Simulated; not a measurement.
# k/cubic_perovskite: the band gap up the ladder of functionals

One table from this session's results is given with a row withheld; the runs are named, their logs left out.

Program: an electronic-structure code. PAW datasets, plane waves. These are computed values for a spin-unpolarised cell that may be hypothetical; none is a measurement.

### The structure to begin with

The cell was relaxed beforehand with r2SCAN.

The symmetry is Pm-3m (No. 221, cubic); conventional cell a = 4.118 Å, 13.97 Å³ an atom. Around Sr lie 12 O at 2.91 Å; around Hf lie 6 O at 2.06 Å; around O lie 2 Hf at 2.06 Å and 4 Sr at 2.91 Å.

As a file:

```cif
data_structure
_symmetry_space_group_name_H-M 'Pm-3m'
_symmetry_Int_Tables_number 221
_cell_length_a 4.1181
_cell_length_b 4.1181
_cell_length_c 4.1181
_cell_angle_alpha 90.000
_cell_angle_beta 90.000
_cell_angle_gamma 90.000
_cell_volume 69.84
loop_
_atom_site_label
_atom_site_type_symbol
_atom_site_symmetry_multiplicity
_atom_site_Wyckoff_symbol
_atom_site_fract_x
_atom_site_fract_y
_atom_site_fract_z
_atom_site_occupancy
Sr1 Sr 1 a 0.00000 0.00000 0.00000 1
Hf1 Hf 1 b 0.50000 0.50000 0.50000 1
O1 O 3 c 0.50000 0.00000 0.50000 1
```

Set-up of the first run:

Input file input.yaml:

```yaml
crystal:
  lattice:
    - [4.1180612332, 0.0, 0.0]
    - [0.0, 4.1180612332, 0.0]
    - [0.0, 0.0, 4.1180612332]
  atoms:
    - { symbol: Sr, position: [0.0, 0.0, 0.0] }
    - { symbol: Hf, position: [0.5, 0.5, 0.5] }
    - { symbol: O, position: [0.5, 0.0, 0.5] }
    - { symbol: O, position: [0.5, 0.5, 0.0] }
    - { symbol: O, position: [0.0, 0.5, 0.5] }
kpoints:
  mp_grid: { grid: [6, 6, 6] }
  band_path:
    path:
      - [[0.0, 0.0, 0.0], [8.998269015469e-51, 0.5, -1.558929340242e-35], [0.5, 0.5, -1.242271818005e-34], [0.0, 0.0, 0.0], [0.5, 0.5, 0.5], [8.998269015469e-51, 0.5, -1.558929340242e-35]]
      - [[0.5, 0.5, 0.5], [0.5, 0.5, -1.242271818005e-34]]
    npoints: 10
hamiltonian:
  xc: pbe
scf:
  occupations: { method: fermi_dirac, width: 0.02 }
  n_extra_bands: 5
output:
  forces: true
  stress: true
  eigenvalues: true
  write_density: true
  write_potential: true
  elf: true
  volumetric_format: npy
```

On the command line:

```console
> dft run input.yaml --threads 2 --pin off --max-ram 20275MiB --backend cpu --events-out ev --progress --plain --runs-dir out
```

Steps of the session up to this table: Band structure with PBE; r2SCAN at the same geometry; Single point with HSE06; Single point with PBE+SOC; PBE0.

One of the session's tables, all rows but one given; the rest of the session is left out.

| level | gap (eV) |
| --- | --- |
| PBE | 3.82 |
| r2SCAN | 4.37 |
| HSE06 | 5.36 |
| PBE+SOC | 3.73 |
| PBE0 | ? |

Q: Estimate the row for PBE0 from the others.

As computed: gap (eV): 6.11. In the column «gap (eV)» it is the highest.

Meshes: PBE 6×6×6, r2SCAN 6×6×6, HSE06 4×4×4, PBE+SOC 6×6×6, PBE0 4×4×4

PBE+SOC gives the least gap, 3.73 eV, and PBE0 the largest, 6.11 eV. PBE reaches 71 % of the HSE06 value, and r2SCAN 82 %. PBE0 lies 0.76 eV above HSE06, which differs from it by screening the long-range exchange.

Caveats from the session: Warnings in the runs' records: stress exchange threshold loose, stress scf threshold loose.

Run times: 5 timed runs behind this (inputs of 5 atoms) needed 2.3 to 48 s of wall time each (median 16 s), on 2 threads of AMD EPYC 7R13 (Zen 3), plus one NVIDIA H100 GPU for 3 of the runs. For example: PBE band structure, 2.3 s on 2 threads; r2SCAN single point, 3 s on 2 threads; HSE06 single point, 39 s on one NVIDIA H100 GPU, with 2 threads; PBE0 single point, 48 s on one NVIDIA H100 GPU, with 2 threads. Each time covers all that its run computed. The hosts were shared with other jobs. The program was a development build.
